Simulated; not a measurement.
**6 guesses for SnGeTe3 and where they end**

The calculation used DFT PBE, scalar-relativistic, plane waves, PAW. Settings: cutoff 420 eV, Γ-centred meshes spaced at most about 0.3 Å⁻¹, and about 0.25 Å⁻¹ or finer for metals (2π included), Gaussian smearing. No spin polarisation in the final relaxations.

Each guess was relaxed in cell and atoms at zero pressure, within the symmetry of its start. These are static total energies at zero pressure. Coordination counts Te atoms around Ge and Sn (those within 1.25 times the shortest such distance or 1.15 times the sum of covalent radii, 1.27 where that leaves under three; a plus sign parts nearer from farther groups; the shortest distance is added where it exceeds 1.18 times the sum of covalent radii).

| guess | made from | start group | V start (Å³/atom) | end group | V end (Å³/atom) | coordination at the end | gap on mesh (eV) | E over the lowest end (meV/atom) |
| --- | --- | --- | --- | --- | --- | --- | --- | --- |
| 1 | LuBRh3 type | Pm-3m | 29.4 | Pm-3m (cubic perovskite) | 32.2 | Sn 12 from 3.8 Å, Ge 6 | 0 | 251 |
| 2 | random cell | P6/mmm | 33.4 | P6/mmm | 39.2 | Sn 6, Ge 12 from 4.2 Å | 0 | 475 |
| 3 | KCrCl3 type | P4mm | 27.7 | P4mm | 35.1 | Sn 4+4, Ge 1+4 | 0 | 0 |
| 4 | FeBiO3 type | R-3m | 26.8 | ? | ? | ? | ? | ? |
| 5 | Ag3SI type | R32 | 29.0 | R32 | 36.1 | Sn 3, Ge 6 | 0 | 65 |
| 6 | NaIO3 type | Cmmm | 24.5 | Cmmm | 39.2 | Sn 6, Ge 2 | 0 | 311 |

Guess 4 as it starts:

```
Sn Ge Te
1.0
     3.60591    2.08187    2.97510
    -3.60591    2.08187    2.97510
     0.00000   -4.16375    2.97510
Sn Ge Te
1 1 3
Direct
  0.00000 0.00000 0.00000
  0.50000 0.50000 0.50000
  0.00000 0.50000 0.50000
  0.50000 0.00000 0.50000
  0.50000 0.50000 0.00000
```

Q: Fill in the missing row: what does this guess relax into, and where does it rank?

A: It ends in space group R-3m (No. 166), with a = 6.771 Å, c = 13.161 Å, 34.8 Å³/atom and no gap. It lies 233 meV/atom over the lowest end, above guess 5 and below guess 1. Counting Te atoms around Ge and Sn, this end has Sn 6 from 3.4 Å, Ge 6 and the lowest (guess 3) has Sn 4+4, Ge 1+4.

```
Sn Ge Te
1.0
     3.38560    1.95468    4.38689
    -3.38560    1.95468    4.38689
     0.00000   -3.90935    4.38689
Sn Ge Te
1 1 3
Direct
  0.00000 0.00000 0.00000
  0.50000 0.50000 0.50000
  0.00000 0.50000 0.50000
  0.50000 0.00000 0.50000
  0.50000 0.50000 0.00000
```

Energies over the elements count from the elements' standard structures at the same level, with no fitted energy shifts. The references include grey tin.

Q: Is the lowest end bound against the elements?

A: No: its formation energy is +0.05 eV/atom. A positive value: parting into the elements would lower its energy.

Weakly bound directions are ill-defined at this level, which has no dispersion term (P4mm), and this can change margins and order among such cells. Spin–orbit coupling, which can matter for Te, is left out. The zero gap of R32 may come from the functional, which often closes small gaps, or the cell may be a true semimetal. The reference form of Te is held partly by dispersion forces, which this level lacks. Cells relaxed within their symmetry can be saddle points. A lower structure may well exist outside this small set. Some structure types and database cells were kept out of the candidates from the start, so a known form may be missing.

Run times: 6 of the runs behind this (PBE cell relaxation; inputs of 5 atoms) took 1.7 to 8.4 min of wall time each (median 2.5 min), on one thread of Intel Xeon at 2.5 GHz (Skylake/Cascade Lake). Launch command: `dft run input.yaml --threads 1 --pin off --max-ram 2560MiB --backend cpu --events-out ev --progress --plain --runs-dir out`. The hosts were shared, so the times are rough. The program was a development build.
